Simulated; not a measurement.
The calculation used DFT PBE, scalar-relativistic, plane waves, PAW. All cells share a 420 eV cutoff and Γ-centred k meshes spaced about 0.3 Å⁻¹ or finer (0.25 for metals, 2π included). These runs have no spin polarisation.

All energies are static (0 K, no zero-point motion).

Compare these two cells of Li₃IrSe₃, each relaxed at this level.

A. Space group P-62m (No. 189), hexagonal, a = 6.798 Å, c = 3.435 Å. Li has 1 Ir at 2.61 Å and 6 Se at 2.85–2.90 Å; Ir has 6 Se at 2.57 Å and 3 Li at 2.61 Å; around Se lie 2 Ir at 2.57 Å and 6 Li at 2.85–2.90 Å.

B. Space group P4mm (No. 99), tetragonal, a = 4.764 Å, c = 7.242 Å. Li on a site of symmetry 2mm has 3 Se at 2.54 Å and 2 Ir at 2.89 Å; Li on a site of symmetry 4mm has 4 Se at 2.50 Å; around Ir lie 5 Se at 2.51–2.55 Å and 4 Li at 2.89 Å; Se on a site of symmetry 2mm is surrounded by 3 Li at 2.50–2.54 Å and 2 Ir at 2.55 Å; Se on a site of symmetry 4mm is surrounded by 1 Ir at 2.51 Å and 4 Li at 2.54 Å.

Question: Which would you expect to be lower, and how large is the difference?

Answer: A is lower, by 10 meV/atom. A has space group P-62m (No. 189), 19.6 Å³/atom and no gap on its mesh; B has space group P4mm (No. 99), 23.5 Å³/atom and no gap. Counting Se atoms around Ir and Li (those within 1.25 times the shortest such distance or 1.15 times the sum of covalent radii; a slash parts the counts of unlike sites), A has Li 6, Ir 6 and B has Li 3/4, Ir 5. Both come from trial cells of a structure search, whose lowest cell (P3m1, 18.6 Å³/atom) lies 46 meV/atom below the lower of the two.

For metals, differences of a few meV/atom aren't resolved. Weakly bound directions are ill-defined at this level, which has no dispersion term (P4mm), and this can change margins and order among such cells. Spin–orbit coupling, which can matter for Ir, is left out. The zero gap of P-62m may come from the functional, which often closes small gaps, or the cell may be a true semimetal. Cells relaxed within their symmetry can be saddle points. Some types were kept out of the candidates beforehand, so the set may lack a known form.

Run times: 3 of the runs behind this (PBE cell relaxation; inputs of 7 atoms) needed 3.1 to 14 min of wall time each, on one thread of Intel Xeon at 2.5 GHz (Skylake/Cascade Lake). Launch command: `dft run input.yaml --threads 1 --pin off --max-ram 2560MiB --backend cpu --events-out ev --progress --plain --runs-dir out`. The hosts were shared, so the times are rough. The program was a development build.
